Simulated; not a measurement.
SnSe, h-MgO type, relaxed with r2SCAN in a PAW code. Space group P6_3/mmc (No. 194), hexagonal; conventional cell a = 5.064 Å, c = 6.073 Å, 33.73 Å³ an atom. Sn is surrounded by 5 Se at 2.92–3.04 Å; Se is surrounded by 5 Sn at 2.92–3.04 Å.

The axes x, y and z are those of this cell:
```
Sn Se
1.0
     5.06445    0.00000    0.00000
    -2.53223    4.38595    0.00000
     0.00000    0.00000    6.07339
Sn Se
2 2
Direct
  0.33333 0.66667 0.25000
  0.66667 0.33333 0.75000
  0.66667 0.33333 0.25000
  0.33333 0.66667 0.75000
```

Unstrained: With PBE the gap is 0.411 eV and direct, at H. r2SCAN gives a direct gap of 0.579 eV at H. The HSE06 gap is direct at H: 0.761 eV. Meshes: PBE 6×6×4, r2SCAN 6×6×4, HSE06 6×6×4. Strains are changes of length per length. After each strain the atoms were relaxed again with r2SCAN within the symmetry that the strain leaves, so tilts or polar shifts that break it weren't tested; points keep the names that they have in the unstrained zone. No spin polarisation and no zero-point or thermal motion; the cell was built from a prototype and may be hypothetical.

(1) Estimate what epitaxial +1.61 % in the xy plane, free normal strain -0.31 % does to the gap.

Answers

(1) PBE: the gap goes from 0.411 to 0.508 eV (+0.097 eV). r2SCAN: the gap goes from 0.579 to 0.687 eV (+0.108 eV). The r2SCAN energy rises by 5.6 meV an atom.

No spin-orbit coupling is included; it can move band edges with weight on the heavy atoms by tenths of an eV.

The meshes of the hybrids are coarse, so their gaps aren't converged to the digits shown.

Time and hardware: 8 timed runs behind this (inputs of 4 atoms) took 6.3 s to 5.7 min of wall time each (median 21 s), on 2 to 4 threads of Intel Xeon at 2.7 GHz (where recorded). Of these: PBE single point, 6.3 s on 4 threads; r2SCAN single point (2 runs), 12 to 13 s each on 2 to 4 threads; r2SCAN relaxation, 29 s on 2 threads; HSE06 single point, 5.7 min on 2 threads. This isn't a like-for-like benchmark. Some hosts were shared, so the times are rough. The program was a development build.
